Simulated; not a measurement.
**4 guesses for Cs₃SiPt and where they end**

The calculation used DFT PBE, scalar-relativistic, plane waves, PAW. Settings: cutoff 420 eV, Γ-centred meshes spaced at most about 0.3 Å⁻¹, and about 0.25 Å⁻¹ or finer for metals (2π included), Gaussian smearing. No spin polarisation in the final relaxations.

Each guess was relaxed in cell and atoms at zero pressure, within the symmetry of its start. All energies are static (0 K, no zero-point motion). Coordination counts Cs or Pt atoms around Si (for each partner element, those within 1.25 times its shortest distance or 1.15 times the sum of covalent radii, where it is the nearest in units of that sum or under 1.3; a plus sign parts groups by distance over the sum of covalent radii; the shortest distance is added where it exceeds 1.18 times the sum of covalent radii).

```
guess    made from  start group  V start (Å³/atom)               end group  V end (Å³/atom)  coordination at the end  gap on mesh (eV)  E over the lowest end (meV/atom)
    1  random cell       P6/mmm               25.8                  P6/mmm             47.8                  Si 2+12                 0                                 0
    2  Co3SnC type        Pm-3m               30.5                       ?                ?                        ?                 ?                                 ?
    3  random cell        Pm-3m               41.3  Pm-3m (antiperovskite)             57.6                     Si 6                 0                               742
    4  NdBPt3 type         P4mm               35.8                    P4mm             62.3                   Si 4+2                 0                               657
```

Guess 2 as it starts:

```
Cs Si Pt
1.0
     5.34000    0.00000    0.00000
     0.00000    5.34000    0.00000
     0.00000    0.00000    5.34000
Cs Si Pt
3 1 1
Direct
  0.00000 0.50000 0.50000
  0.50000 0.50000 0.00000
  0.50000 0.00000 0.50000
  0.00000 0.00000 0.00000
  0.50000 0.50000 0.50000
```

Task: Predict the end of this guess and its energy over the lowest end.

Result: It ends in the antiperovskite type, space group Pm-3m (No. 221), with a = 6.479 Å, 54.4 Å³/atom and no gap. It lies 0.57 eV/atom over the lowest end, above guess 1 and below guess 4. Counting Cs or Pt atoms around Si, this end has Si 12 from 4.6 Å and the lowest (guess 1) has Si 2+12.

```yaml
crystal:
  lattice:
    - [6.47905, 0.00000, 0.00000]
    - [0.00000, 6.47905, 0.00000]
    - [0.00000, 0.00000, 6.47905]
  atoms:
    - { symbol: Cs, position: [0.00000, 0.50000, 0.50000] }
    - { symbol: Cs, position: [0.50000, 0.50000, 0.00000] }
    - { symbol: Cs, position: [0.50000, 0.00000, 0.50000] }
    - { symbol: Si, position: [0.00000, 0.00000, 0.00000] }
    - { symbol: Pt, position: [0.50000, 0.50000, 0.50000] }
```

Energies over the elements count from the elements' standard structures at the same level, with no fitted energy shifts.

Task: Is the lowest end bound against the elements?

Result: Too close to call: its formation energy is +0.02 eV/atom. The formation energy is too near zero to say whether this cell lies below the elements.

These runs have no spin–orbit coupling, which can matter for Pt. A magnetic state wasn't ruled out in cells without spin, among them P6/mmm, Pm-3m at 54.4 Å³/atom, P4mm, Pm-3m at 57.6 Å³/atom. Cells relaxed within their symmetry can be saddle points. A lower structure may well exist outside this small set. Some structure types and database cells were kept out of the candidates from the start, so a known form may be missing.

Time and hardware: 4 of the runs behind this (PBE cell relaxation; inputs of 5 atoms) needed 19 s to 3.6 min of wall time each, on one thread of Arm Neoverse V2. Launch command: `dft run input.yaml --threads 1 --pin off --max-ram 2560MiB --backend cpu --events-out ev --progress --plain --runs-dir out`. The hosts were shared, so the times are rough. The program was a development build.
